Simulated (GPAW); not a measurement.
Crystal: AlCl.

```xyz
2
Lattice="0.0000 2.8486 2.8486 2.8486 0.0000 2.8486 2.8486 2.8486 0.0000" Properties=species:S:1:pos:R:3 pbc="T T T"
Al    2.8486    2.8486    2.8486
Cl    0.0000    0.0000    0.0000
```

The cell was built by a generator and needn't be a form met in nature.

```yaml
Program: GPAW 26.7.0
Task: relaxation of cell and atoms
Functional: PBE
Potentials_or_basis: GPAW PAW data sets (gpaw-data 1.2.1)
Cutoff: 600 eV
Basis: pw
k_mesh: 8 × 8 × 8
Occupations: fermi-dirac, width 0.05 eV
Spin: no spin polarisation
```

At the start: pressure 5.6 GPa; volume 23.12 Å³/atom.

Q: Where does the relaxation end?

A: Over 4 steps the energy falls by 79.6 meV/atom and the volume is 28.13 Å³/atom (+21.7 %); space group Fm-3m (No. 225, to 0.05 Å).

The path:
| step | energy change (eV) | largest force (eV/Å) | pressure (GPa) | volume (Å³) |
| --- | --- | --- | --- | --- |
| 1 | 0.0000 | 0.0000 | 5.64 | 46.23 |
| 2 | -0.0273 | 0.0000 | 4.97 | 47.05 |
| 3 | -0.1548 | 0.0000 | 0.69 | 54.66 |
| 4 | -0.1592 | 0.0000 | 0.05 | 56.27 |

Final structure:
```cif
data_structure
_symmetry_space_group_name_H-M 'P 1'
_symmetry_Int_Tables_number 1
_cell_length_a 4.3013
_cell_length_b 4.3013
_cell_length_c 4.3013
_cell_angle_alpha 60.000
_cell_angle_beta 60.000
_cell_angle_gamma 60.000
_cell_volume 56.27
loop_
_atom_site_label
_atom_site_type_symbol
_atom_site_fract_x
_atom_site_fract_y
_atom_site_fract_z
_atom_site_occupancy
Al1 Al 0.50000 0.50000 0.50000 1
Cl1 Cl 0.00000 0.00000 0.00000 1
```

Caveat: the real-space grid changes only in steps as the cell moves; the volume moved by over 15 % at a fixed basis, so the end points are rough.

The PBE cell relaxation behind this (2 atoms in its input) took 50 s of wall time on one thread of Arm Neoverse V1. The host was shared, so the time is rough.
